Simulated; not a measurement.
A trial structure of LiAlCl4 was built thus: 4-connected net, bridging atoms on its edges (P6_222, No. 180). Its size is a rough estimate.

```yaml
crystal:
  lattice:
    - [6.11668, 0.00000, 0.00000]
    - [-3.05834, 5.29720, 0.00000]
    - [0.00000, 0.00000, 13.39573]
  atoms:
    - { symbol: Li, position: [0.00000, 0.50000, 0.16667] }
    - { symbol: Li, position: [0.50000, 0.50000, 0.83333] }
    - { symbol: Li, position: [0.50000, 0.00000, 0.50000] }
    - { symbol: Al, position: [0.50000, 0.50000, 0.33333] }
    - { symbol: Al, position: [0.50000, 0.00000, 0.00000] }
    - { symbol: Al, position: [0.00000, 0.50000, 0.66667] }
    - { symbol: Cl, position: [0.74848, 0.50000, 0.25051] }
    - { symbol: Cl, position: [0.75152, 0.50000, 0.74949] }
    - { symbol: Cl, position: [0.25152, 0.50000, 0.25051] }
    - { symbol: Cl, position: [0.24848, 0.50000, 0.74949] }
    - { symbol: Cl, position: [0.74848, 0.24848, 0.08283] }
    - { symbol: Cl, position: [0.75152, 0.25152, 0.58384] }
    - { symbol: Cl, position: [0.25152, 0.75152, 0.08283] }
    - { symbol: Cl, position: [0.24848, 0.74848, 0.58384] }
    - { symbol: Cl, position: [0.50000, 0.25152, 0.41616] }
    - { symbol: Cl, position: [0.50000, 0.74848, 0.41616] }
    - { symbol: Cl, position: [0.50000, 0.75152, 0.91717] }
    - { symbol: Cl, position: [0.50000, 0.24848, 0.91717] }
```

The calculation used DFT PBE, scalar-relativistic, plane waves, PAW. Cutoff 420 eV, Gaussian smearing, Γ-centred meshes. Cell and atoms relax first on a coarse mesh and then on a converged one. In between, the cell is made exact in the group found at 0.06 Å. The steps can't lower the symmetry of their start. No spin polarisation.

A guess keeps its type if space group and coordination stay and the shape of the cell changes little (axis ratios within about 15 %, angles within 6°); the volume may change.

Question: Does it keep its structure type, or change into something else?

Answer: It keeps its type. The symmetry stays P6_222 (No. 180). The volume per atom grows by 56.4 %, from 24.1 to 37.7 Å³. The shortest distance goes from 1.88 Å (Al–Cl) to 2.16 Å (Al–Cl). The ratio c/a of the conventional cell changes by a factor of 1.00. Counting neighbours within 15 % of an atom's shortest distance, the start has Al 4, Cl 2, Li 4 and the end Al 4, Cl 2, Li 4.

Energies over the elements count from the elements' standard structures at the same level (Cl₂ as a molecule), with no fitted energy shifts.

Question: At what energy does it end?

Answer: −1.660 eV/atom. A negative formation energy is needed for stability but isn't enough: competing phases decide.

The last run used a 6×6×2 mesh (in the run's order of axes) for its 18-atom cell and Gaussian smearing of 0.02 eV. Symmetry constrained the relaxation, so the result can be a saddle point.

Wall time of the runs with 18 atoms in the input, where recorded: PBE single point, 14 s; PBE cell relaxation (2 runs), 2.7 to 4.9 min each. They ran on one thread of Arm Neoverse V1. Launch command: `dft run input.yaml --threads 1 --pin off --max-ram 2560MiB --backend cpu --events-out ev --progress --plain --runs-dir out`. This isn't a like-for-like benchmark. The hosts were shared, and the program was a development build.
